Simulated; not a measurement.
# BaSnO3: the cost of one run

Computed with an electronic-structure code (DFT PBE, scalar-relativistic, plane waves, PAW, unless a step's input says otherwise).

## (1) The structure to begin with

The structure is cubic, space group Pm-3m (No. 221). The conventional cell has a = 4.109 Å, b = 4.109 Å, c = 4.109 Å, α = 90.00°, β = 90.00°, γ = 90.00°. Ba (site symmetry m-3m) is surrounded by 12 O at 2.91 Å. Sn (site symmetry m-3m) has 6 O at 2.05 Å as nearest neighbours. O (site symmetry 4/mmm) has 2 Sn at 2.05 Å and 4 Ba at 2.91 Å as nearest neighbours.

As a file:

```cif
data_structure
_symmetry_space_group_name_H-M 'P 1'
_symmetry_Int_Tables_number 1
_cell_length_a 4.1085
_cell_length_b 4.1085
_cell_length_c 4.1085
_cell_angle_alpha 90.000
_cell_angle_beta 90.000
_cell_angle_gamma 90.000
_cell_volume 69.35
loop_
_atom_site_label
_atom_site_type_symbol
_atom_site_fract_x
_atom_site_fract_y
_atom_site_fract_z
_atom_site_occupancy
Ba1 Ba 0.50000 0.50000 0.50000 1
Sn1 Sn 0.00000 0.00000 0.00000 1
O1 O 0.50000 0.00000 0.00000 1
O2 O 0.00000 0.50000 0.00000 1
O3 O 0.00000 0.00000 0.50000 1
```

The structure comes from the Crystallography Open Database.

## (2) Another functional, on a distorted cell: r2SCAN

What differs from the listed cell: strain xx, yy, zz, yz, xz, xy = +1.8, +1.8, +1.8, +0.0, +0.0, +0.0 %.

Contents of input.yaml:

```yaml
crystal:
  lattice:
    - [4.182658425, 0.0, 0.0]
    - [0.0, 4.182658425, 0.0]
    - [0.0, 0.0, 4.182658425]
  atoms:
    - { symbol: Ba, position: [0.5, 0.5, 0.5] }
    - { symbol: Sn, position: [0.0, 0.0, 0.0] }
    - { symbol: O, position: [0.5, 0.0, 0.0] }
    - { symbol: O, position: [0.0, 0.5, 0.0] }
    - { symbol: O, position: [0.0, 0.0, 0.5] }
basis:
  ecutwfc: 500
kpoints:
  mp_grid: { grid: [8, 8, 8] }
hamiltonian:
  xc: r2scan
scf:
  occupations: { method: gaussian, width: 0.02 }
output:
  forces: true
  stress: true
  eigenvalues: true
```

Run with:

```sh
$ dft run input.yaml --threads 2 --pin off --max-ram 6144MiB --backend cpu --events-out ev --progress --plain --runs-dir out
```

Q: Estimate wall time and peak memory on 2 threads of Intel Xeon 6975P-C (Granite Rapids), shared host.

About 2.6 s, with a peak of 0.63 GiB.
